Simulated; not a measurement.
**YbSi2Ni2: relaxation**

The input file (plane waves):

```yaml
crystal:
  lattice:
    - [0.0, 3.991549, 0.0]
    - [3.991549, 0.0, 0.0]
    - [1.995774, 1.995774, -4.68455]
  atoms:
    - { symbol: Yb, position: [0.0, 0.0, 0.0] }
    - { symbol: Si, position: [0.3783, 0.3783, 0.2434] }
    - { symbol: Si, position: [0.6217, 0.6217, 0.7566] }
    - { symbol: Ni, position: [0.75, 0.25, 0.5] }
    - { symbol: Ni, position: [0.25, 0.75, 0.5] }
  symmetry: { tolerance: 0.0003 }
kpoints:
  mp_grid: { grid: [6, 6, 6], shift: [0, 0, 0] }
magnetization:
  spin_polarized: false
scf:
  occupations: { method: fermi_dirac }
hamiltonian:
  pseudopotentials: { kind: paw }
  xc: r2scan
basis:
  ecutwfc: 500
output:
  forces: true
  stress: true
  eigenvalues: true
  write_density: true
  write_potential: true
  elf: true
  volumetric_format: npy
relax:
  max_steps: 40
  cell: {}
```

The command:

```bash
dft run input.yaml --threads 1 --pin off --max-ram 2560MiB --backend cpu --events-out ev --progress --plain --runs-dir out
```

Origin of the cell: a known structure type with other elements, at an estimated volume, so it need not be a known compound.

The smearing width isn't typed, so it takes its default of 0.1 eV.

Output (shortened):

```
Pseudopotentials: kind: paw
Pseudopotential: Yb, paw, valence charge 24, recommended cutoff 500 eV (meta_gga), Yb.paw
Pseudopotential: Si, paw, valence charge 4, recommended cutoff 500 eV (meta_gga), Si.paw
Pseudopotential: Ni, paw, valence charge 18, recommended cutoff 500 eV (meta_gga), Ni.paw
Functional definition: r2SCAN
  exchange = r2scan_x(k0 = k0, k1 = k1, a1 = a1)
  correlation = r2scan_c
Crystal: 5 atoms, lattice volume = 74.636 Å³
Basis set: ecut = 500 eV, 1905 PW (Γ), exchange–correlation on 120×120×160 points (64 copies of the dense FFT grid, shifted against one another)
Bands: 41, of which v1, the nominal top of the filled ones, is band 34 counted from 1 (33 counted from 0)
Symmetry: 16 space group operations
[… 11 lines left out …]
Initial density: superposition of atomic densities (neutral atoms: chi_scale 0, normalization atom), corrected by the library's trained network
Functional: x = r2scan, c = r2scan; τ floored in thin density (d = 2e-4 eV/Å³)
SCF iter   1: F=—  HF=-26778.336823 eV  Δρ=3.94e-2  dr2=1.02e0  dr2_τ=1.12e-1  defer=1
SCF iter   2: F=—  HF=-26782.360345 eV  Δρ=3.80e-1  dr2=1.08e2  dr2_τ=7.28e-2  defer=33  recentre
SCF iter   3: F=—  HF=-26778.441134 eV  Δρ=3.28e-2  dr2=7.33e-1  dr2_τ=1.26e-2
SCF iter   4: F=—  HF=-26778.385041 eV  Δρ=1.51e-2  dr2=1.57e-1  dr2_τ=9.08e-4  defer=6
SCF iter   5: F=—  HF=-26778.371838 eV  Δρ=1.25e-2  dr2=1.28e-1  dr2_τ=2.79e-4  defer=10
SCF iter   6: F=—  HF=-26778.378509 eV  Δρ=2.27e-2  dr2=4.07e-1  dr2_τ=3.67e-4  defer=19  recentre
SCF iter   7: F=—  HF=-26778.368673 eV  Δρ=4.05e-3  dr2=9.14e-3  dr2_τ=5.67e-5  defer=21
SCF iter   8: F=—  HF=-26778.368775 eV  Δρ=6.44e-3  dr2=3.52e-2  dr2_τ=4.36e-5  defer=25
SCF iter   9: F=—  HF=-26778.367825 eV  Δρ=7.73e-4  dr2=5.16e-4  dr2_τ=3.84e-6  defer=25
SCF iter  10: F=—  HF=-26778.367926 eV  Δρ=9.66e-4  dr2=5.61e-4  dr2_τ=1.39e-6  defer=25
SCF iter  11: F=—  HF=-26778.368082 eV  Δρ=2.73e-3  dr2=5.64e-3  dr2_τ=4.44e-6  defer=25  recentre
SCF iter  12: F=—  HF=-26778.367945 eV  Δρ=1.11e-3  dr2=9.39e-4  dr2_τ=7.75e-7  defer=25
SCF iter  13: F=—  HF=-26778.367902 eV  Δρ=1.58e-4  dr2=1.90e-5  dr2_τ=9.84e-8  defer=25
SCF iter  14: F=—  HF=-26778.367890 eV  Δρ=4.29e-5  dr2=1.30e-6  dr2_τ=1.66e-8  defer=25
SCF iter  15: F=—  HF=-26778.367890 eV  Δρ=7.39e-5  dr2=4.15e-6  dr2_τ=6.36e-9  defer=25
SCF iter  16: F=—  HF=-26778.367890 eV  Δρ=2.18e-5  dr2=3.15e-7  dr2_τ=1.09e-9  defer=25
SCF iter  17: F=-26778.367890 eV  HF=-26778.367890 eV  Δρ=1.02e-5  dr2=4.53e-8  dr2_τ=4.05e-10
relax step   1: F+E_penalty+E_count = -26778.367890 eV  Δ(F+E_penalty+E_count) = +0.000e0 eV  max|allowed force component| = 1.419e0 eV/Å  Δτ_max = 0.0000 Å  P = -2.758 GPa  Ω = 74.636 Å³  (1 […]
relax step   2: F+E_penalty+E_count = -26778.464526 eV  Δ(F+E_penalty+E_count) = -9.664e-2 eV  max|allowed force component| = 7.711e-1 eV/Å  Δτ_max = 0.0164 Å  P = -1.210 GPa  Ω = 73.658 Å³ […]
relax step   3: F+E_penalty+E_count = -26778.498916 eV  Δ(F+E_penalty+E_count) = -3.439e-2 eV  max|allowed force component| = 1.588e-1 eV/Å  Δτ_max = 0.0292 Å  P = +0.395 GPa  Ω = 73.027 Å³ […]
relax step   4: F+E_penalty+E_count = -26778.501079 eV  Δ(F+E_penalty+E_count) = -2.163e-3 eV  max|allowed force component| = 6.035e-3 eV/Å  Δτ_max = 0.0130 Å  P = +0.141 GPa  Ω = 73.308 Å³ […]
relax step   5: F+E_penalty+E_count = -26778.501085 eV  Δ(F+E_penalty+E_count) = -6.449e-6 eV  max|allowed force component| = 3.416e-3 eV/Å  Δτ_max = 0.0007 Å  P = -0.050 GPa  Ω = 73.403 Å³ […]
relax step   6: F+E_penalty+E_count = -26778.501101 eV  Δ(F+E_penalty+E_count) = -1.601e-5 eV  max|allowed force component| = 5.602e-5 eV/Å  Δτ_max = 0.0001 Å  P = -0.000 GPa  Ω = 73.378 Å³ […]
relax step   7: F+E_penalty+E_count = -26778.500686 eV  Δ(F+E_penalty+E_count) = +4.153e-4 eV  max|allowed force component| = 8.847e-5 eV/Å  Δτ_max = 0.0000 Å  P = -0.007 GPa  Ω = 73.378 Å³  stress off target by 1.41e-2 GPa […]
SCF 7 converged in 10 iterations: F = -26778.500686 eV  dr2 = 2.89e-12
basis re-selected at this cell: Δ(F+E_penalty+E_count) = +4.153e-4 eV, ΔP = -0.007 GPa vs the last step (what re-selecting the basis moved, of the pressure what is left beyond the Pulay corre […]
SCF converged after 10 iterations
Free energy (F): -26778.500686 eV
Harris-Foulkes:  -26778.500686 eV  (|F-HF|=0.00e0)
Internal energy: -26778.317878 eV  (E = F + TS)
E sigma→0 (E₀):  -26778.409282 eV
Entropy (-TS):   -0.182808 eV (-36.562 meV/atom)
Fermi energy:    14.546955 eV
--- Per-component energies (eV) ---
  E_band       = -597.186816
  E_kinetic    = 1018.288996
  E_local      = -14551.377634  (includes V_loc(G=0)·N_el)
  E_nonlocal   = 1857.630630
  E_hartree    = 6305.749966
  E_xc         = -429.476815
  E_vxc        = -575.089140  (∫ρ·V_xc dr)
  E_paw        = -11683.113703  (= ΣΔE_a)
  E_vpaw       = -994.647263  (= ΣTr[D̂ρ^β])
  E_aug_tail   = 0.000479  (compensation charges beyond the density's cutoff)
  E_vtau       = 36.507089  (kinetic-family band-sum trace: ∫τ·v_τ [+ j·A + Jᵃ·Aᵃ] dr)
  E_ewald      = -9296.116000
  E_core_change = 0.096203  (= ΣΔE_core)
  E_smearing   = -0.182808  (= −TS)
  Σ components = -26778.500686   (vs F -26778.500686, Δ=0.00e0)
--- Forces (eV/Å), atoms counted from 1 ---
  atom   1  Yb     0.000000    -0.000000     0.000000
  atom   2  Si    -0.000000    -0.000000    -0.000088
  atom   3  Si     0.000000     0.000000     0.000088
  atom   4  Ni     0.000000     0.000000     0.000000
  atom   5  Ni    -0.000000     0.000000    -0.000000
  max |Σ_I F_I| component: 6.94e-18 eV/Å
--- Stress (GPa, compression-positive) ---
       -0.014115       0.000000       0.000000
        0.000000      -0.014115       0.000000
        0.000000       0.000000       0.005880
  P = ⅓ Tr σ = -0.0075 GPa (-0.075 kbar)
--- Relaxed structure (6 steps of the walk, 6 accepted, 1 SCFs on fresh bases) ---
  F+E_penalty+E_count = -26778.500686 eV   max|allowed force component| = 8.847e-5 eV/Å   (the final SCF, on the basis selected at the relaxed cell)
  cell:  # Å, volume = 73.3776 Å³
    - [-5.583e-15, 3.920748, -2.092e-7]
    - [3.920748, -5.583e-15, -2.092e-7]
    - [1.960374, 1.960374, -4.773378]
  atoms:
    - { symbol: Yb, position: [0.0, 0.0, 0.0] }
    - { symbol: Si, position: [0.372110, 0.372110, 0.255779] }
    - { symbol: Si, position: [0.627890, 0.627890, 0.744221] }
    - { symbol: Ni, position: [0.750000, 0.250000, 0.500000] }
    - { symbol: Ni, position: [0.250000, 0.750000, 0.500000] }
```

Caveats: f shells without a U or exact exchange are poorly placed; no spin polarisation, so a magnetic state may lie lower; no spin-orbit coupling, though heavy elements are present; the relaxation held the start's symmetry, so the end may be a saddle point.

It ran for 88 s of wall time on 1 CPU thread(s) of a shared host, from the program's own first density.
